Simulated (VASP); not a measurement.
# PbSe (Fm-3m) in VASP: single point with PBE

Aim: the single point of PbSe with PBE.

Everything below comes from runs of VASP 6.6.1. Logs are shortened: lines on timing, memory, paths and dates and some standing lists are left out, and cuts for length are marked.

**What was measured.**

From a printed reference work, monograph, for a bulk crystal of PbSe at 300 K: band gap 0.28 eV (direct).

How close the calculation comes is told below.

**1. The cell of the first run**

It takes space group Fm-3m (No. 225, cubic). Conventional cell: a = 6.218 Å, b = 6.218 Å, c = 6.218 Å, α = 90.00°, β = 90.00°, γ = 90.00°. Within 4.1 Å of Pb (site symmetry m-3m) lie 6 Se at 3.11 Å. Within 4.1 Å of Se (site symmetry m-3m) lie 6 Pb at 3.11 Å.

**2. Single point, PBE**

The input, INCAR:

```
SYSTEM = PbSe
ALGO     = Normal         ! electronic algorithm
EDIFF    = 1E-6           ! SCF threshold, eV
ENCUT    = 500            ! plane-wave cutoff, eV
GGA      = PE             ! functional
GGA_COMPAT= .False.      
ISIF     = 2              ! what is computed and relaxed
ISMEAR   = 0              ! smearing method
LASPH    = .True.         ! aspherical terms in the spheres
LCHARG   = .False.        ! write CHGCAR
LREAL    = .False.        ! projectors in reciprocal space
LWAVE    = .False.        ! write WAVECAR
NBANDS   = 17             ! bands
NELM     = 120            ! most SCF steps
PREC     = Accurate       ! precision mode
SIGMA    = 0.02           ! smearing width, eV
```

The input, KPOINTS:

```
k-points
0
Gamma
  10 10 10
  0 0 0
```

The input, POSCAR:

```
PbSe
1.0
    0.0000000000      3.1089467085      3.1089467085
    3.1089467085      0.0000000000      3.1089467085
    3.1089467085      3.1089467085      0.0000000000
Pb Se
1 1
Direct
    0.0000000000      0.0000000000      0.0000000000
    0.5000000000      0.5000000000      0.5000000000
```

Potentials or basis: VASP PAW PBE potentials, release 64 (Pb_d, Se).

The run is started by

```console
$ cat potpaw_PBE.64/Pb_d/POTCAR potpaw_PBE.64/Se/POTCAR > POTCAR
$ mpirun -np 1 vasp_std > vasp.out
```

OUTCAR:

```text
SYSTEM = PbSe
   EDIFF = 1E-6
   ENCUT = 500
   GGA = PE
   ISIF = 2
   ISMEAR = 0
   LASPH = .True.
   LREAL = .False.
   NELM = 120
   PREC = Accurate

 ion  position               nearest neighbor table
   1  0.000  0.000  0.000-   2 3.11   2 3.11   2 3.11   2 3.11   2 3.11   2 3.11
   2  0.500  0.500  0.500-   1 3.11   1 3.11   1 3.11   1 3.11   1 3.11   1 3.11

  LATTYP: Found a face centered cubic cell.
 ALAT       =     6.2178934170

  Lattice vectors:

 A1 = (   0.0000000000,   3.1089467085,   3.1089467085)
 A2 = (   3.1089467085,   0.0000000000,   3.1089467085)
 A3 = (   3.1089467085,   3.1089467085,   0.0000000000)

Analysis of symmetry for initial positions (statically):
=====================================================================
 Subroutine PRICEL returns:
 Original cell was already a primitive cell.

 Routine SETGRP: Setting up the symmetry group for a
 face centered cubic supercell.

 Subroutine GETGRP returns: Found 48 space group operations
 (whereof 48 operations were pure point group operations)
 out of a pool of 48 trial point group operations.

The static configuration has the point symmetry O_h .

Analysis of symmetry for dynamics (positions and initial velocities):
=====================================================================
 Subroutine PRICEL returns:
 Original cell was already a primitive cell.

 Routine SETGRP: Setting up the symmetry group for a
 face centered cubic supercell.

 Subroutine GETGRP returns: Found 48 space group operations
 (whereof 48 operations were pure point group operations)
 out of a pool of 48 trial point group operations.

The dynamic configuration has the point symmetry O_h .

 Subroutine INISYM returns: Found 48 space group operations
 (whereof 48 operations are pure point group operations),
 and found     1 'primitive' translations

----------------------------------------------------------------------------------------

                                     Primitive cell

  volume of cell :      60.0994

  direct lattice vectors                    reciprocal lattice vectors
     0.000000000  3.108946708  3.108946708    -0.160826173  0.160826173  0.160826173
     3.108946708  0.000000000  3.108946708     0.160826173 -0.160826173  0.160826173
     3.108946708  3.108946708  0.000000000     0.160826173  0.160826173 -0.160826173

  length of vectors
     4.396714600  4.396714600  4.396714600     0.278559102  0.278559102  0.278559102

  position of ions in fractional coordinates (direct lattice)
     0.000000000  0.000000000  0.000000000
     0.500000000  0.500000000  0.500000000

  ion indices of the primitive-cell ions
   primitive index   ion index
                 1           1
                 2           2

----------------------------------------------------------------------------------------

 KPOINTS: k-points

Automatic generation of k-mesh.
 Grid dimensions read from file:
 generate k-points for:   10   10   10

 Generating k-lattice:

  Cartesian coordinates                     Fractional coordinates (reciprocal lattice)
    -0.016082617  0.016082617  0.016082617     0.100000000  0.000000000  0.000000000
     0.016082617 -0.016082617  0.016082617     0.000000000  0.100000000  0.000000000
     0.016082617  0.016082617 -0.016082617     0.000000000  0.000000000  0.100000000

  Length of vectors
     0.027855910  0.027855910  0.027855910

  Shift w.r.t. Gamma in fractional coordinates (k-lattice)
     0.000000000  0.000000000  0.000000000

 Subroutine IBZKPT returns following result:
 ===========================================

 Found     47 irreducible k-points:

 Following reciprocal coordinates:
            Coordinates               Weight
  0.000000  0.000000  0.000000      1.000000
  0.100000  0.000000  0.000000      8.000000
  0.200000  0.000000  0.000000      8.000000
  0.300000  0.000000  0.000000      8.000000
  0.400000  0.000000  0.000000      8.000000
  0.500000  0.000000  0.000000      4.000000
[... 16 lines left out ...]
  0.300000  0.300000  0.000000      6.000000
  0.400000  0.300000  0.000000     24.000000
 [... further k-points ...]
   k-points           NKPTS =     47   k-points in BZ     NKDIM =     47   number of bands    NBANDS=     17
   number of dos      NEDOS =    301   number of ions     NIONS =      2
   total plane-waves  NPLWV =  32768
   dimension x,y,z NGX =    32 NGY =   32 NGZ =   32
   dimension x,y,z NGXF=    64 NGYF=   64 NGZF=   64
   ions per type =               1   1
   NGX,Y,Z   is equivalent  to a cutoff of  12.10, 12.10, 12.10 a.u.
   NGXF,Y,Z  is equivalent  to a cutoff of  24.20, 24.20, 24.20 a.u.
 SYSTEM =  PbSe
   PREC   = accura    normal or accurate (medium, high low for compatibility)
   ISTART =      0    job   : 0-new  1-cont  2-samecut
   ICHARG =      2    charge: 1-file 2-atom 10-const
   ISPIN  =      1    spin polarized calculation?
   LNONCOLLINEAR =      F non collinear calculations
   LSORBIT =      F    spin-orbit coupling
   LASPH  =      T    aspherical Exc in radial PAW
   ENCUT  =  500.0 eV  36.75 Ry    6.06 a.u.   8.02  8.02  8.02*2*pi/ulx,y,z
   NELM   =    120;   NELMIN=  2; NELMDL= -5     # of ELM steps
   EDIFF  = 0.1E-05   stopping-criterion for ELM
   LREAL  =      F    real-space projection
   EDIFFG = 0.1E-04   stopping-criterion for IOM
   NSW    =      0    number of steps for IOM
   IBRION =     -1    ionic relax: 0-MD 1-quasi-New 2-CG
   NFREE  =      0    steps in history (QN), initial steepest desc. (CG)
   ISIF   =      2    stress and relaxation
   ISYM   =      2    0-nonsym 1-usesym 2-fastsym
   POTIM  = 0.5000    time-step for ionic-motion
   TEBEG  =    0.0;   TEEND  =   0.0 temperature during run
   PSTRESS=    0.0 pullay stress
   NELECT =      20.0000    total number of electrons
   NUPDOWN=      -1.0000    fix difference up-down
   EMIN   =  10.00;   EMAX   =-10.00  energy-range for DOS
   EFERMI =   0.00;   METHOD = LEGACY
   ISMEAR =     0;   SIGMA  =   0.02  broadening in eV -4-tet -1-fermi 0-gaus
   EFERMI_NEDOS =   21; number of points for ismear=-14 and -15
   IALGO  =     38    algorithm
   IMIX   =      4    mixing-type and parameters
     AMIX     =   0.40;   BMIX     =  1.00
     AMIX_MAG =   1.60;   BMIX_MAG =  1.00
  volume/ion in A,a.u.               =      30.05       202.79
  Fermi-wavevector in a.u.,A,eV,Ry     =   1.134475  2.143847 17.511151  1.287033
  Thomas-Fermi vector in A             =   2.271179
   LORBIT       =      0    0 simple, 1 ext, 2 COOP (PROOUT), +10 PAW based schemes
   GGA     = PE    functional components
   LHFCALC =     F    Hartree Fock is set to
   AEXX    =    0.0000 exact exchange contribution
   IVDW    =     0    specifies the selected vdW correction
   LEPSILON=     F    determine dielectric tensor
   LRPA    =     F    only Hartree local field effects (RPA)
 non-spin polarized calculation
 Gauss-broadening in eV      SIGMA  =   0.02
  energy-cutoff  :      500.00
  volume of cell :       60.10
 maximum number of plane-waves:      1542
   NGX = 17   NGY = 17   NGZ = 17

 number of electron      19.9999995 magnetization

 Free energy of the ion-electron system (eV)
  ---------------------------------------------------
  ext. energy  EPLUGINS =         0.00000000
  ---------------------------------------------------
  free energy    TOTEN  =        -8.19818578 eV

  energy without entropy =       -8.19818578  energy(sigma->0) =       -8.19818578

 E-fermi :   4.6374     XC(G=0):  -9.3148

 val. band max:        4.4669849014   @ k =   0.5000   0.0000   0.0000
 cond. band min:       4.9048537400   @ k =   0.5000   0.0000   0.0000
 fundamental gap:      0.4378688386
 Fermi energy:         4.6373917510

 k-point     1 :       0.0000    0.0000    0.0000
  band No.  band energies     occupation
      1     -12.2667      2.00000
      2     -12.2667      2.00000
      3     -12.2667      2.00000
      4     -12.2605      2.00000
      5     -12.2605      2.00000
      6      -8.7063      2.00000
[... 9 lines left out ...]
     16      11.1167      0.00000
     17      12.6176      0.00000

 k-point     2 :       0.1000    0.0000    0.0000
  band No.  band energies     occupation
      1     -12.2664      2.00000
      2     -12.2656      2.00000
      3     -12.2656      2.00000
      4     -12.2609      2.00000
      5     -12.2609      2.00000
      6      -8.6364      2.00000
[... 9 lines left out ...]
     16      11.3324      0.00000
     17      13.3415      0.00000

 k-point     3 :       0.2000    0.0000    0.0000
  band No.  band energies     occupation
      1     -12.2688      2.00000
      2     -12.2688      2.00000
      3     -12.2654      2.00000
      4     -12.2558      2.00000
      5     -12.2558      2.00000
      6      -8.4381      2.00000
[... 9 lines left out ...]
     16      11.8912      0.00000
     17      14.7376      0.00000

 k-point     4 :       0.3000    0.0000    0.0000
  band No.  band energies     occupation
      1     -12.2745      2.00000
      2     -12.2745      2.00000
      3     -12.2645      2.00000
      4     -12.2476      2.00000
      5     -12.2476      2.00000
      6      -8.1528      2.00000
[... 9 lines left out ...]
     16      12.7439      0.00000
     17      16.0176      0.00000

 k-point     5 :       0.4000    0.0000    0.0000
  band No.  band energies     occupation
      1     -12.2792      2.00000
      2     -12.2792      2.00000
      3     -12.2638      2.00000
      4     -12.2409      2.00000
      5     -12.2409      2.00000
      6      -7.8727      2.00000
[... 9 lines left out ...]
     16      13.8328      0.00000
     17      15.4756      0.00000

 k-point     6 :       0.5000    0.0000    0.0000
  band No.  band energies     occupation
      1     -12.2811      2.00000
      2     -12.2811      2.00000
      3     -12.2635      2.00000
      4     -12.2383      2.00000
      5     -12.2383      2.00000
      6      -7.7480      2.00000
[... 9 lines left out ...]
     16      14.6814      0.00000
     17      14.6814      0.00000

 k-point     7 :       0.1000    0.1000    0.0000
  band No.  band energies     occupation
      1     -12.2681      2.00000
      2     -12.2654      2.00000
      3     -12.2634      2.00000
      4     -12.2634      2.00000
      5     -12.2590      2.00000
      6      -8.6126      2.00000
[... 9 lines left out ...]
     16      11.7403      0.00000
     17      13.0083      0.00000

 k-point     8 :       0.2000    0.1000    0.0000
  band No.  band energies     occupation
      1     -12.2721      2.00000
      2     -12.2681      2.00000
      3     -12.2633      2.00000
      4     -12.2588      2.00000
      5     -12.2544      2.00000
      6      -8.4557      2.00000
[... 9 lines left out ...]
     16      12.3711      0.00000
     17      13.8734      0.00000
[... 203 lines left out ...]
      1     -12.3050      2.00000
      2     -12.2676      2.00000
      3     -12.2631      2.00000
      4     -12.2456      2.00000
      5     -12.2363      2.00000
      6      -7.6516      2.00000
[... 9 lines left out ...]
     16      15.0147      0.00000
     17      15.3966      0.00000

 k-point    20 :      -0.4000    0.2000    0.0000
  band No.  band energies     occupation
      1     -12.2998      2.00000
      2     -12.2714      2.00000
      3     -12.2581      2.00000
      4     -12.2469      2.00000
      5     -12.2395      2.00000
      6      -7.6202      2.00000
[... 9 lines left out ...]
     16      13.8264      0.00000
     17      16.0193      0.00000

 k-point    21 :      -0.3000    0.2000    0.0000
  band No.  band energies     occupation
      1     -12.2898      2.00000
      2     -12.2728      2.00000
      3     -12.2584      2.00000
      4     -12.2466      2.00000
      5     -12.2463      2.00000
      6      -7.7889      2.00000
[... 9 lines left out ...]
     16      14.0479      0.00000
     17      15.1603      0.00000

 k-point    22 :      -0.2000    0.2000    0.0000
  band No.  band energies     occupation
      1     -12.2788      2.00000
      2     -12.2723      2.00000
      3     -12.2623      2.00000
      4     -12.2532      2.00000
      5     -12.2465      2.00000
      6      -8.0526      2.00000
[... 9 lines left out ...]
     16      13.9387      0.00000
     17      14.6101      0.00000

 k-point    23 :       0.3000    0.3000    0.0000
  band No.  band energies     occupation
      1     -12.3141      2.00000
      2     -12.2763      2.00000
      3     -12.2502      2.00000
      4     -12.2430      2.00000
      5     -12.2430      2.00000
      6      -7.9572      2.00000
[... 9 lines left out ...]
     16      14.4905      0.00000
     17      14.9832      0.00000

 k-point    24 :       0.4000    0.3000    0.0000
  band No.  band energies     occupation
      1     -12.3272      2.00000
      2     -12.2762      2.00000
      3     -12.2516      2.00000
      4     -12.2390      2.00000
      5     -12.2367      2.00000
      6      -7.7418      2.00000
[... 9 lines left out ...]
     16      15.1650      0.00000
     17      15.8798      0.00000

 [... further k-points ...]
[... 5 lines left out ...]
  --------------------------------------------------------------------------------------
  -------------------------------------------------------------------------------------
  Total       -0.0067738     -0.0067738     -0.0067738     -0.0000000      0.0000000     -0.0000000
  in kB       -0.1805806     -0.1805806     -0.1805806     -0.0000000      0.0000000     -0.0000000
  external PRESSURE =      -0.1805806 kB  Pullay stress =       0.0000000 kB

 VOLUME and BASIS-vectors are now :
 -----------------------------------------------------------------------------
  energy-cutoff  :      500.00
  volume of cell :       60.10
      direct lattice vectors                 reciprocal lattice vectors
     0.000000000  3.108946708  3.108946708    -0.160826173  0.160826173  0.160826173
     3.108946708  0.000000000  3.108946708     0.160826173 -0.160826173  0.160826173
     3.108946708  3.108946708  0.000000000     0.160826173  0.160826173 -0.160826173

 POSITION                                       TOTAL-FORCE (eV/Angst)
 -----------------------------------------------------------------------------------
      0.00000      0.00000      0.00000        -0.000000     -0.000000     -0.000000
      3.10895      3.10895      3.10895         0.000000      0.000000      0.000000
 -----------------------------------------------------------------------------------
    total drift:                                0.000000     -0.000000     -0.000000

  FREE ENERGIE OF THE ION-ELECTRON SYSTEM (eV)
  ---------------------------------------------------
  free  energy   TOTEN  =        -8.1981857788 eV

  energy  without entropy=       -8.1981857788  energy(sigma->0) =       -8.19818578
```

Run time: 44 s. Hardware: 1 thread of Intel Xeon 8481C, shared host; peak memory 0.2 GiB.

What came out:

```yaml
Free_energy: -8.1982 eV
Pressure: 0.0 GPa
Band_gap_on_the_k_mesh: 0.44 eV
```

Caveat: spin-orbit coupling is left out, which moves the levels of the heavy elements.

**3. How close it comes**

Step 2. Measured gap of PbSe: 0.28 eV (direct; 300 K; a printed reference work, monograph). This calculation gives 0.44 eV (+0.16 eV). 2 values of this kind are on record (0.15 to 0.28 eV); this one was drawn at random. Spin-orbit coupling on Pb, Se is left out. The value is that of PBE on a finite k mesh, which can miss the band edges, without temperature or zero-point motion.
